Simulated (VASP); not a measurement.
# Si5Ge3 (C2) in VASP: notebook

The runs below take Si5Ge3 through relaxation of cell and atoms, with PBEsol.

Program: VASP 6.6.1. These are calculated values, not measurements. Logs are shortened: lines on timing, memory, paths and dates and some standing lists are left out, and cuts for length are marked.

### 1 The crystal as given

It takes space group C2 (No. 5, monoclinic). Conventional cell: a = 11.027 Å, b = 11.027 Å, c = 7.797 Å, α = 90.00°, β = 135.00°, γ = 90.00°. Si (site symmetry 1) is surrounded by 2 Si at 2.39 Å and 2 Ge at 2.39 Å. Around Si (site symmetry 1) lie 3 Si at 2.39 Å and 1 Ge at 2.39 Å. Si (site symmetry 1) has 1 Si at 2.39 Å and 3 Ge at 2.39 Å as nearest neighbours. Si (site symmetry 2) is surrounded by 4 Si at 2.39 Å. Around Si (site symmetry 1) lie 3 Si at 2.39 Å and 1 Ge at 2.39 Å. Si (site symmetry 2) has 2 Si at 2.39 Å and 2 Ge at 2.39 Å as nearest neighbours. Around Ge (site symmetry 1) lie 2 Si at 2.39 Å and 2 Ge at 2.39 Å. Ge (site symmetry 1) is surrounded by 3 Si at 2.39 Å and 1 Ge at 2.39 Å.

The cell was built by a generator and needn't be a form met in nature.

### 2 Relaxation of cell and atoms, PBEsol

Contents of INCAR:

```
SYSTEM = Si5Ge3
PREC = Accurate
ENCUT = 600
EDIFF = 1E-6
ISMEAR = 0
SIGMA = 0.03
LREAL = .False.
LASPH = .True.
NELM = 80
ALGO = Normal
ISIF = 3
LWAVE = .False.
LCHARG = .False.
GGA = PS
IBRION = 2
NSW = 90
EDIFFG = -0.01
LUSENCCL = .False.
```

Contents of KPOINTS:

```
Automatic mesh
0
Gamma
  6 6 6
  0 0 0
```

Contents of POSCAR:

```
Si5Ge3
1.0
    0.0000000000      5.5136325000      5.5136325000
    5.5136325000      0.0000000000      5.5136325000
    5.5136325000      5.5136325000      0.0000000000
Si Ge
10 6
Direct
    0.3750000000      0.3750000000      0.3750000000
    0.3750000000      0.3750000000      0.8750000000
    0.3750000000      0.8750000000      0.3750000000
    0.8750000000      0.3750000000      0.3750000000
    0.8750000000      0.3750000000      0.8750000000
    0.8750000000      0.8750000000      0.3750000000
    0.2500000000      0.2500000000      0.2500000000
    0.2500000000      0.2500000000      0.7500000000
    0.2500000000      0.7500000000      0.7500000000
    0.7500000000      0.7500000000      0.2500000000
    0.3750000000      0.8750000000      0.8750000000
    0.8750000000      0.8750000000      0.8750000000
    0.2500000000      0.7500000000      0.2500000000
    0.7500000000      0.2500000000      0.2500000000
    0.7500000000      0.2500000000      0.7500000000
    0.7500000000      0.7500000000      0.7500000000
```

Potentials or basis: VASP PAW PBE potentials, release 64 (Si, Ge_d).

The run is started by

```bash
cat potpaw_PBE.64/Si/POTCAR potpaw_PBE.64/Ge_d/POTCAR > POTCAR
mpirun -np 1 vasp_std > vasp.out
```

OUTCAR:

```text
SYSTEM = Si5Ge3
   PREC = Accurate
   ENCUT = 600
   EDIFF = 1E-6
   ISMEAR = 0
   LREAL = .False.
   LASPH = .True.
   NELM = 80
   ISIF = 3
   GGA = PS
   IBRION = 2
   NSW = 90
   EDIFFG = -0.01

 ion  position               nearest neighbor table
   1  0.375  0.375  0.375-   7 2.39   8 2.39  13 2.39  14 2.39
   2  0.375  0.375  0.875-   7 2.39   8 2.39   9 2.39  15 2.39
   3  0.375  0.875  0.375-   7 2.39   9 2.39  10 2.39  13 2.39
   4  0.875  0.375  0.375-   7 2.39  10 2.39  14 2.39  15 2.39
   5  0.875  0.375  0.875-   8 2.39  14 2.39  15 2.39  16 2.39
   6  0.875  0.875  0.375-  10 2.39  13 2.39  14 2.39  16 2.39
[... 8 lines left out ...]
  15  0.750  0.250  0.750-   2 2.39   4 2.39   5 2.39  12 2.39
  16  0.750  0.750  0.750-   5 2.39   6 2.39  11 2.39  12 2.39

  LATTYP: Found a face centered cubic cell.
 ALAT       =    11.0272650000

  Lattice vectors:

 A1 = (   0.0000000000,   5.5136325000,   5.5136325000)
 A2 = (   5.5136325000,   0.0000000000,   5.5136325000)
 A3 = (   5.5136325000,   5.5136325000,   0.0000000000)

Analysis of symmetry for initial positions (statically):
=====================================================================
 Subroutine PRICEL returns:
 Original cell was already a primitive cell.

 Routine SETGRP: Setting up the symmetry group for a
 face centered cubic supercell.

 Subroutine GETGRP returns: Found  2 space group operations
 (whereof  2 operations were pure point group operations)
 out of a pool of 48 trial point group operations.

The static configuration has the point symmetry C_2 .

Analysis of symmetry for dynamics (positions and initial velocities):
=====================================================================
 Subroutine PRICEL returns:
 Original cell was already a primitive cell.

 Routine SETGRP: Setting up the symmetry group for a
 face centered cubic supercell.

 Subroutine GETGRP returns: Found  2 space group operations
 (whereof  2 operations were pure point group operations)
 out of a pool of 48 trial point group operations.

The dynamic configuration has the point symmetry C_2 .

 Subroutine INISYM returns: Found  2 space group operations
 (whereof  2 operations are pure point group operations),
 and found     1 'primitive' translations

----------------------------------------------------------------------------------------

                                     Primitive cell

  volume of cell :     335.2304

  direct lattice vectors                    reciprocal lattice vectors
     0.000000000  5.513632500  5.513632500    -0.090684317  0.090684317  0.090684317
     5.513632500  0.000000000  5.513632500     0.090684317 -0.090684317  0.090684317
     5.513632500  5.513632500  0.000000000     0.090684317  0.090684317 -0.090684317

  length of vectors
     7.797453859  7.797453859  7.797453859     0.157069845  0.157069845  0.157069845

  position of ions in fractional coordinates (direct lattice)
     0.375000000  0.375000000  0.375000000
     0.375000000  0.375000000  0.875000000
     0.375000000  0.875000000  0.375000000
     0.875000000  0.375000000  0.375000000
     0.875000000  0.375000000  0.875000000
     0.875000000  0.875000000  0.375000000
[... 8 lines left out ...]
     0.750000000  0.250000000  0.750000000
     0.750000000  0.750000000  0.750000000

  ion indices of the primitive-cell ions
   primitive index   ion index
                 1           1
                 2           2
                 3           3
                 4           4
                 5           5
                 6           6
[... 8 lines left out ...]
                15          15
                16          16

----------------------------------------------------------------------------------------

 KPOINTS: Automatic mesh

Automatic generation of k-mesh.
 Grid dimensions read from file:
 generate k-points for:    6    6    6

 Generating k-lattice:

  Cartesian coordinates                     Fractional coordinates (reciprocal lattice)
    -0.015114053  0.015114053  0.015114053     0.166666667  0.000000000  0.000000000
     0.015114053 -0.015114053  0.015114053     0.000000000  0.166666667  0.000000000
     0.015114053  0.015114053 -0.015114053     0.000000000  0.000000000  0.166666667

  Length of vectors
     0.026178308  0.026178308  0.026178308

  Shift w.r.t. Gamma in fractional coordinates (k-lattice)
     0.000000000  0.000000000  0.000000000

 Subroutine IBZKPT returns following result:
 ===========================================

 Found     68 irreducible k-points:

 Following reciprocal coordinates:
            Coordinates               Weight
  0.000000  0.000000  0.000000      1.000000
  0.166667  0.000000  0.000000      4.000000
  0.000000  0.166667  0.000000      4.000000
  0.333333  0.000000  0.000000      4.000000
  0.000000  0.333333  0.000000      4.000000
  0.500000  0.000000  0.000000      2.000000
[... 16 lines left out ...]
 -0.333333  0.166667  0.000000      4.000000
  0.000000 -0.333333  0.166667      4.000000
 [... further k-points ...]
   k-points           NKPTS =     68   k-points in BZ     NKDIM =     68   number of bands    NBANDS=     74
   number of dos      NEDOS =    301   number of ions     NIONS =     16
   total plane-waves  NPLWV = 262144
   dimension x,y,z NGX =    64 NGY =   64 NGZ =   64
   dimension x,y,z NGXF=   128 NGYF=  128 NGZF=  128
   ions per type =              10   6
   NGX,Y,Z   is equivalent  to a cutoff of  13.65, 13.65, 13.65 a.u.
   NGXF,Y,Z  is equivalent  to a cutoff of  27.29, 27.29, 27.29 a.u.
 SYSTEM =  Si5Ge3
   PREC   = accura    normal or accurate (medium, high low for compatibility)
   ISTART =      0    job   : 0-new  1-cont  2-samecut
   ICHARG =      2    charge: 1-file 2-atom 10-const
   ISPIN  =      1    spin polarized calculation?
   LNONCOLLINEAR =      F non collinear calculations
   LSORBIT =      F    spin-orbit coupling
   LASPH  =      T    aspherical Exc in radial PAW
   ENCUT  =  600.0 eV  44.10 Ry    6.64 a.u.  15.57 15.57 15.57*2*pi/ulx,y,z
   NELM   =     80;   NELMIN=  2; NELMDL= -5     # of ELM steps
   EDIFF  = 0.1E-05   stopping-criterion for ELM
   LREAL  =      F    real-space projection
   EDIFFG = -.1E-01   stopping-criterion for IOM
   NSW    =     90    number of steps for IOM
   IBRION =      2    ionic relax: 0-MD 1-quasi-New 2-CG
   NFREE  =      1    steps in history (QN), initial steepest desc. (CG)
   ISIF   =      3    stress and relaxation
   ISYM   =      2    0-nonsym 1-usesym 2-fastsym
   POTIM  = 0.5000    time-step for ionic-motion
   TEBEG  =    0.0;   TEEND  =   0.0 temperature during run
   PSTRESS=    0.0 pullay stress
   NELECT =     124.0000    total number of electrons
   NUPDOWN=      -1.0000    fix difference up-down
   EMIN   =  10.00;   EMAX   =-10.00  energy-range for DOS
   EFERMI =   0.00;   METHOD = LEGACY
   ISMEAR =     0;   SIGMA  =   0.03  broadening in eV -4-tet -1-fermi 0-gaus
   EFERMI_NEDOS =   21; number of points for ismear=-14 and -15
   IALGO  =     38    algorithm
   IMIX   =      4    mixing-type and parameters
     AMIX     =   0.40;   BMIX     =  1.00
     AMIX_MAG =   1.60;   BMIX_MAG =  1.00
  volume/ion in A,a.u.               =      20.95       141.39
  Fermi-wavevector in a.u.,A,eV,Ry     =   1.175171  2.220750 18.789998  1.381026
  Thomas-Fermi vector in A             =   2.311556
   LORBIT       =      0    0 simple, 1 ext, 2 COOP (PROOUT), +10 PAW based schemes
   GGA     = PS    functional components
   LHFCALC =     F    Hartree Fock is set to
   AEXX    =    0.0000 exact exchange contribution
   IVDW    =     0    specifies the selected vdW correction
   LEPSILON=     F    determine dielectric tensor
   LRPA    =     F    only Hartree local field effects (RPA)
 conjugate gradient relaxation of ions
 non-spin polarized calculation
 Gauss-broadening in eV      SIGMA  =   0.03
  energy-cutoff  :      600.00
  volume of cell :      335.23
 maximum number of plane-waves:     11228
 NGX is ok and might be reduce to    64
   NGX = 31   NGY = 31   NGZ = 31

--------------------------------------- Ionic step        1  -------------------------------------------

 number of electron     123.9999987 magnetization

 Free energy of the ion-electron system (eV)
  ---------------------------------------------------
  ext. energy  EPLUGINS =         0.00000000
  ---------------------------------------------------
  free energy    TOTEN  =       -86.83074623 eV

  energy without entropy =      -86.83074623  energy(sigma->0) =      -86.83074623

------------------------ aborting loop because EDIFF is reached ----------------------------------------

  FORCE on cell =-STRESS in cart. coord.  units (eV):
  Direction    XX          YY          ZZ          XY          YZ          ZX
  --------------------------------------------------------------------------------------
  -------------------------------------------------------------------------------------
  Total        0.1904173      0.1921313      0.1908746      0.0000000     -0.0002817      0.0000000
  in kB        0.9100671      0.9182592      0.9122530      0.0000000     -0.0013465      0.0000000
  external PRESSURE =       0.9135264 kB  Pullay stress =       0.0000000 kB
[... 131 lines left out ...]
  FREE ENERGIE OF THE ION-ELECTRON SYSTEM (eV)
  ---------------------------------------------------
  free  energy   TOTEN  =       -86.9180324892 eV

  energy  without entropy=      -86.9180324892  energy(sigma->0) =      -86.91803249

[... ionic steps 4 to 7 ...]

--------------------------------------- Ionic step        8  -------------------------------------------

 number of electron     124.0000006 magnetization

------------------------ aborting loop because EDIFF is reached ----------------------------------------

  FORCE on cell =-STRESS in cart. coord.  units (eV):
  Direction    XX          YY          ZZ          XY          YZ          ZX
  --------------------------------------------------------------------------------------
  -------------------------------------------------------------------------------------
  Total       -0.0229683     -0.0206085     -0.0193951      0.0000000     -0.0016444      0.0000000
  in kB       -0.1097551     -0.0984787     -0.0926803      0.0000000     -0.0078578      0.0000000
  external PRESSURE =      -0.1003047 kB  Pullay stress =       0.0000000 kB
[... 85 lines left out ...]
  energy  without entropy=      -86.9186877939  energy(sigma->0) =      -86.91868779

--------------------------------------- Ionic step       10  -------------------------------------------

 number of electron     124.0000006 magnetization

 Free energy of the ion-electron system (eV)
  ---------------------------------------------------
  ext. energy  EPLUGINS =         0.00000000
  ---------------------------------------------------
  free energy    TOTEN  =       -86.91884907 eV

  energy without entropy =      -86.91884907  energy(sigma->0) =      -86.91884907

 E-fermi :   5.6232     XC(G=0):  -9.7986

 val. band max:        5.4341582634   @ k =   0.0000   0.0000   0.0000
 cond. band min:       5.7784162373   @ k =   0.0000   0.0000   0.0000
 fundamental gap:      0.3442579739
 Fermi energy:         5.6231750874

 k-point     1 :       0.0000    0.0000    0.0000
  band No.  band energies     occupation
      1     -18.9916      2.00000
      2     -18.9746      2.00000
      3     -18.9446      2.00000
      4     -18.9371      2.00000
      5     -18.8762      2.00000
      6     -18.8759      2.00000
[... 1837 lines left out ...]
     73       8.5938      0.00000
     74       8.6573      0.00000

 [... further k-points ...]

------------------------ aborting loop because EDIFF is reached ----------------------------------------

  FORCE on cell =-STRESS in cart. coord.  units (eV):
  Direction    XX          YY          ZZ          XY          YZ          ZX
  --------------------------------------------------------------------------------------
  -------------------------------------------------------------------------------------
  Total        0.0244235      0.0246113      0.0238573      0.0000000     -0.0003833      0.0000000
  in kB        0.1166471      0.1175440      0.1139433      0.0000000     -0.0018309      0.0000000
  external PRESSURE =       0.1160448 kB  Pullay stress =       0.0000000 kB
[... 31 lines left out ...]
  FREE ENERGIE OF THE ION-ELECTRON SYSTEM (eV)
  ---------------------------------------------------
  free  energy   TOTEN  =       -86.9188490683 eV

  energy  without entropy=      -86.9188490683  energy(sigma->0) =      -86.91884907

 reached required accuracy - stopping structural energy minimisation
```

Wall time 46 min (1 × NVIDIA H100 80GB with 1 thread of AMD EPYC 7R13 (Zen 3), shared host); peak memory 2.5 GiB.

What came out:

```yaml
Free_energy: -86.9188 eV
Relaxed_volume: 20.97 Å³/atom
Relaxed_cell: a = 7.799 Å, b = 7.799 Å, c = 7.799 Å, α = 60.00°, β = 60.00°, γ = 60.00°
Space_group_after_relaxing_to_0.05_Å: C2 (No. 5)
Energy_gained_by_relaxing: 5.5 meV/atom
Ionic_steps: 10
Pressure_after_relaxing: 0.0 GPa
Largest_force_after_relaxing: 0.006 eV/Å
Band_gap_on_the_k_mesh: 0.34 eV, direct
```

Forces in eV/Å, atoms in the order of the input:
```
Si   0.000 -0.002  0.004
Si  -0.002  0.003  0.000
Si  -0.002 -0.003  0.000
Si   0.000  0.002 -0.004
Si   0.002 -0.004  0.000
Si   0.002  0.004  0.000
Si  -0.001  0.000  0.000
Si  -0.002  0.004 -0.001
Si   0.006  0.000  0.000
Si  -0.002 -0.004  0.001
Ge   0.000 -0.006  0.000
Ge   0.000  0.006  0.000
Ge   0.000  0.004 -0.001
Ge   0.003  0.000  0.000
Ge   0.000 -0.004  0.001
Ge  -0.006  0.000  0.000
```

The path:
| step | energy change (eV) | largest force (eV/Å) | pressure (GPa) | volume (Å³) |
| --- | --- | --- | --- | --- |
| 1 | 0.0000 | 0.5420 | 0.09 | 335.23 |
| 2 | -0.0824 | 0.1394 | -0.07 | 335.81 |
| 3 | -0.0873 | 0.0458 | -0.17 | 335.99 |
| 4 | -0.0878 | 0.0124 | 0.10 | 334.88 |
| 5 | -0.0879 | 0.0194 | 0.10 | 335.23 |
| 6 | -0.0879 | 0.0224 | -0.05 | 335.32 |
| 7 | -0.0879 | 0.0194 | 0.11 | 335.25 |
| 8 | -0.0879 | 0.0206 | -0.01 | 335.29 |
| 9 | -0.0879 | 0.0198 | 0.07 | 335.27 |
| 10 | -0.0881 | 0.0064 | 0.01 | 335.46 |

Final structure:
```yaml
crystal:
  lattice:
    - [0.00000, 5.51495, 5.51494]
    - [5.51480, -0.00002, 5.51495]
    - [5.51480, 5.51496, -0.00002]
  atoms:
    - { symbol: Si, position: [0.37227, 0.37237, 0.37758] }
    - { symbol: Si, position: [0.37102, 0.37642, 0.87636] }
    - { symbol: Si, position: [0.37620, 0.87636, 0.37642] }
    - { symbol: Si, position: [0.87777, 0.37758, 0.37237] }
    - { symbol: Si, position: [0.87900, 0.37344, 0.87375] }
    - { symbol: Si, position: [0.87380, 0.87375, 0.37344] }
    - { symbol: Si, position: [0.24986, 0.25014, 0.25014] }
    - { symbol: Si, position: [0.24868, 0.25420, 0.74845] }
    - { symbol: Si, position: [0.25279, 0.74721, 0.74721] }
    - { symbol: Si, position: [0.74867, 0.74845, 0.25420] }
    - { symbol: Ge, position: [0.37195, 0.87784, 0.87223] }
    - { symbol: Ge, position: [0.87797, 0.87223, 0.87784] }
    - { symbol: Ge, position: [0.24858, 0.74838, 0.25448] }
    - { symbol: Ge, position: [0.74992, 0.25008, 0.25008] }
    - { symbol: Ge, position: [0.74857, 0.25448, 0.74838] }
    - { symbol: Ge, position: [0.75293, 0.74707, 0.74707] }
```

Caveat: the PAW data sets were made with another functional, which shifts forces and pressure a little.

(Part 1 of 2 ends here.)
